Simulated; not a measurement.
**Charge transition levels of As started on an O site next to an O vacancy in α-quartz SiO2**

Supercell of 71 atoms (a = 9.902 Å, b = 9.902 Å, c = 10.886 Å, α = 90.00°, β = 90.00°, γ = 120.00°), the single k point (¼, ¼, ¼) without its symmetry partners, the program with PAW and plane waves, without spin–orbit coupling. Each charge state was relaxed with PBEsol; other functionals are single points on PBEsol atoms; where several starts ran, each row takes the lowest. The valence top and gap of the host come from its small cell on a dense mesh, with the band extrema sought between the mesh points, lined up by the mean potential. Energies hold the monopole and alignment terms (assumed dielectric constant 4.5) and put the Fermi level at the host's valence top.

PBEsol (host gap 5.72 eV):

```tsv
charge	energy less that of q = +2 (eV)	moment (μB)	nearest atoms to the placed atom or the middle of the vacant sites (Å)
+2	0.000	1.0	O 1.98, Si 2.43, Si 2.45, O 2.76
+1	0.447	0 (no spin)	O 2.10, Si 2.33, Si 2.37, O 2.86
0	2.275	1.0	Si 2.27, Si 2.29, O 2.96, O 3.01
−1	6.029	0.0	Si 2.19, Si 2.23, O 2.99, O 3.01
```

(1) Where do the PBEsol transition levels lie? A level (q/q′) is [E(q′) − E(q)]/(q − q′).

HSE06 (host gap 7.67 eV):

```tsv
charge	energy less that of q = +2 (eV)	moment (μB)	nearest atoms to the placed atom or the middle of the vacant sites (Å)
+2	0.000	1.0	O 1.98, Si 2.43, Si 2.45, O 2.76
+1	1.575	0 (no spin)	O 2.10, Si 2.33, Si 2.37, O 2.86
0	4.387	1.0	Si 2.27, Si 2.29, O 2.96, O 3.01
−1	9.489	0 (no spin)	Si 2.19, Si 2.23, O 2.99, O 3.01
```

(2) Where do the HSE06 transition levels lie? A level (q/q′) is [E(q′) − E(q)]/(q − q′).

(3) By HSE06 the formation energies against the elements at the valence top are 7.82 eV (q = +2), 9.40 eV (q = +1), 12.20 eV (q = 0), 17.31 eV (q = −1). Which of these states is stable with the Fermi level 1.92 eV above the valence top?

Semilocal functionals tend to spread a hole or an electron that a hybrid traps, and a hybrid on PBEsol atoms lacks the distortion that traps it.

Each state relaxed from few starts and may have missed a lower structure; the structure can change with the charge, also beyond the atoms listed.

## Answers

(1) Among the charges computed, from the valence top: (+2/+1) at 0.45 eV; (+1/0) at 1.83 eV; (0/−1) at 3.75 eV.

(2) Among the charges computed, from the valence top: (+2/+1) at 1.57 eV; (+1/0) at 2.81 eV; (0/−1) at 5.10 eV.

(3) E(q) + q·E_F gives 11.66 eV (q = +2), 11.32 eV (q = +1), 12.20 eV (q = 0), 15.39 eV (q = −1), so q = +1.

Both functionals give the same sequence of charge states, with each computed charge stable over part of the gap and no negative-U behaviour. The defect can thus trap either holes or electrons, and its levels are too deep for it to act as a shallow dopant. The geometry suggests why. In the neutral state, arsenic has two silicon neighbours at bonding distance and no close oxygen, which fits a two-coordinate arsenic radical with its odd electron in a largely non-bonding 4p orbital. Adding an electron would fill that orbital as a second lone pair, in line with the vanishing PBEsol moment at q = −1. Removing one would empty it, so that a lattice oxygen can donate into it; the As–O distance falls from 2.96 to 2.10 Å, still long for a full single bond. The higher HSE06 levels probably reflect largely a deeper oxygen 2p valence top. Without a spin density or orbital analysis, it remains open whether the second hole sits on arsenic or on silicon atoms beside the vacancy.

Wall-clock times, where recorded: PBEsol single point (5 runs, 2 to 72 atoms), 1.6 to 27 s each on 7 to 8 threads, plus one NVIDIA GB300 GPU for 3 of the runs; PBEsol relaxation (4 runs, 71 atoms), 8.2 to 98 s each on one NVIDIA GB200 or H100 GPU, with 2 to 8 threads; HSE06 single point (9 runs, 2 to 72 atoms), 3.9 s to 23 min each on 2 to 8 threads, plus one NVIDIA GB200 or GB300 or H100 GPU for 6 of the runs. They ran on 2 to 8 threads of AMD EPYC 7R13 or Arm Neoverse V2 (where recorded), plus one NVIDIA GB200 or GB300 or H100 GPU for 13 of the runs. This isn't a like-for-like benchmark. Some machines were shared, so the times are rough. The program was a development build.
